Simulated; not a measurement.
Method: DFT PBE, scalar-relativistic, plane waves, PAW. All cells share a 420 eV cutoff and Γ-centred k meshes spaced at most about 0.3 Å⁻¹ (about 0.25 or finer for metals, 2π included). No spin polarisation.

Each guess is relaxed in cell and atoms at zero pressure, on a coarse mesh first where it starts far from rest and then on a converged one. The steps can't lower the symmetry of the start, but it can rise. Energies are static (0 K, no zero-point motion).

Two unrelaxed guesses for Ba2HfC2:

Guess 1.

```
CELL_PARAMETERS angstrom
6.49011 0.00000 0.00000
-3.24506 5.62060 0.00000
0.00000 0.00000 6.82984
ATOMIC_POSITIONS crystal
Ba 0.50000 0.00000 0.50000
Ba 0.00000 0.50000 0.50000
Ba 0.50000 0.50000 0.50000
Ba 0.00000 0.00000 0.00000
Hf 0.33333 0.66667 0.00000
Hf 0.66667 0.33333 0.00000
C 0.00000 0.00000 0.50000
C 0.50000 0.00000 0.00000
C 0.00000 0.50000 0.00000
C 0.50000 0.50000 0.00000
```

Guess 2.

```
CELL_PARAMETERS angstrom
-2.30034 2.30034 5.45302
2.30034 -2.30034 5.45302
2.30034 2.30034 -5.45302
ATOMIC_POSITIONS crystal
Ba 0.37500 0.37500 0.00000
Ba 0.62500 0.62500 0.00000
Hf 0.00000 0.00000 0.00000
C 0.75000 0.25000 0.50000
C 0.25000 0.75000 0.50000
```

Question: Where do they end, and which end is lower?

Answer: Guess 1 ends lower, by 1.15 eV/atom. Guess 1: P6/mmm at 24.9 Å³/atom → P6/mmm at 27.8 Å³/atom; Guess 2: I4/mmm at 23.1 Å³/atom → I4/mmm at 24.9 Å³/atom. Counting C atoms around Ba and Hf (those within 1.25 times the shortest such distance or 1.15 times the sum of covalent radii, 1.27 where that leaves under three; the shortest distance is added where it exceeds 1.18 times the sum of covalent radii), the end of guess 1 has Ba 2, Hf 3 and the end of guess 2 has Ba 4, Hf 8 from 3.6 Å. End of guess 1. Conventional cell: a = 7.395 Å, c = 5.872 Å. Ba on a site of symmetry mmm is surrounded by 2 C at 2.94 Å, 4 Hf at 3.63 Å, 4 Ba at 3.70 Å and 2 C at 3.70 Å; Hf has 3 C at 2.13 Å, 6 Ba at 3.63 Å, 3 Hf at 4.27 Å and 3 Ba at 4.27 Å; around C on a site of symmetry 6/mmm lie 2 Ba at 2.94 Å and 6 Ba at 3.70 Å; 2 more sites not described. End of guess 2. Conventional cell: a = 4.909 Å, c = 10.346 Å. Ba is surrounded by 4 C at 2.66 Å, 1 Ba at 3.14 Å and 5 Hf at 3.60–3.81 Å; around Hf lie 8 C at 3.57 Å and 10 Ba at 3.60–3.81 Å; around C lie 4 Ba at 2.66 Å, 4 C at 3.47 Å and 4 Hf at 3.57 Å.

Ends held by symmetry can be saddle points. Neither end is the lowest form computed: that has space group C2/m (No. 12) and lies 0.57 eV/atom below the better end. Even the lowest of the cells shown lies +0.76 eV/atom against the elements. These runs have no spin–orbit coupling, which can matter for Hf. Some types were kept out of the candidates beforehand, so the set may lack a known form.
